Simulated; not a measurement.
# Equation of state of lithium, dhcp

Level of theory: DFT, PBEsol, plane waves (420 eV) with PAW, scalar-relativistic. The PAW files were generated under PBE, with cores re-solved for the functional.

The cell is scaled uniformly from the relaxed one, with fractional coordinates and shape fixed. Energies are extrapolated to zero smearing, pressures are those at the given smearing. Magnetic state: spin not included.

```csv
V (Å³/atom),E − E₀ (meV/atom),P (GPa)
17.758,15.0,2.19
18.565,6.3,1.34
19.373,1.5,0.63
20.180,0.0,0.03
20.987,1.2,-0.47
21.794,4.8,-0.89
22.601,10.3,-1.25
```

(1) Fit a third-order Birch-Murnaghan equation.

Answers

(1) V₀ = 20.20 Å³/atom, B₀ = 13.6 GPa, B₀′ = 3.3.

Timing: 7 timed runs behind this (PBEsol equation of state; inputs of 4 atoms) took 1.1 to 1.8 s of wall time each (median 1.4 s), on 2 threads of Arm Neoverse V1. The hosts were shared, and the program was a development build.
